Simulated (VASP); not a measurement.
Runs of VASP 6.6.1 on BPt. It takes space group I4/mmm (No. 139, tetragonal). The conventional cell has a = 3.223 Å, b = 3.223 Å, c = 4.503 Å, α = 90.00°, β = 90.00°, γ = 90.00°. B (site symmetry 4/mmm) is surrounded by 6 Pt at 2.25 to 2.28 Å. Pt (site symmetry 4/mmm) is surrounded by 6 B at 2.25 to 2.28 Å. The cell was built by a generator and needn't be a form met in nature.

| task | level | cell | k mesh | cutoff (eV) | optimiser | grid for exact exchange (PRECFOCK) | exchange at q = 0 | mesh quality | gap on the mesh (eV) | pressure (GPa) | relaxed volume (Å³/atom) |
| --- | --- | --- | --- | --- | --- | --- | --- | --- | --- | --- | --- |
| relaxation of cell and atoms | r2SCAN | relaxed | 12 × 12 × 12 | 600 | - | - | - | not flagged | none | 0.0 | 11.55 |
| relaxation of the atoms | r2SCAN | atoms relaxed from: atoms moved at random, drawn with an rms of 0.02 Å | 9 × 9 × 9 | 520 | vasp | - | - | not flagged | none | 4.9 | - |
| relaxation of cell and atoms | SCAN | relaxed | 12 × 12 × 12 | 600 | - | - | - | not flagged | none | 0.1 | 11.22 |
| relaxation of cell and atoms | r2SCAN+D3(BJ) | relaxed | 12 × 12 × 12 | 600 | - | - | - | not flagged | none | 0.0 | 11.40 |
| relaxation of cell and atoms | r2SCANh | relaxed | 6 × 6 × 6 | 600 | - | Fast | truncated | coarse | none | 0.1 | (a) |

Alike in all rows: potentials or basis VASP PAW PBE potentials, release 64 (B, Pt); no spin polarisation; smearing gaussian 0.05 eV.

**Question.** Fill in the values left out.

**Answer.** (a) 11.37.

Caveats: some runs use coarse meshes; the PAW data sets were made with another functional, which shifts forces and pressure a little; pairwise dispersion overbinds metals, which lowers pressure and volume (some runs).

A k mesh can miss the band edges, and the runs leave out spin-orbit coupling on Pt.

A gap of «none» marks a metal or a gap under the smearing width.

Wall-clock times with 2 atoms in the input: r2SCAN+D3(BJ) cell relaxation, 13 min; r2SCAN cell relaxation, 15 min; SCAN cell relaxation, 18 min; r2SCAN relaxation, 66 min; r2SCANh cell relaxation, 81 min. They ran on one MPI rank of Intel Xeon Platinum 8488C (Sapphire Rapids). Launch command of the longest: `mpirun -np 1 vasp_std > vasp.out`. The times give a sense of scale, and aren't a controlled comparison. The hosts were shared with other jobs, which can slow a run.
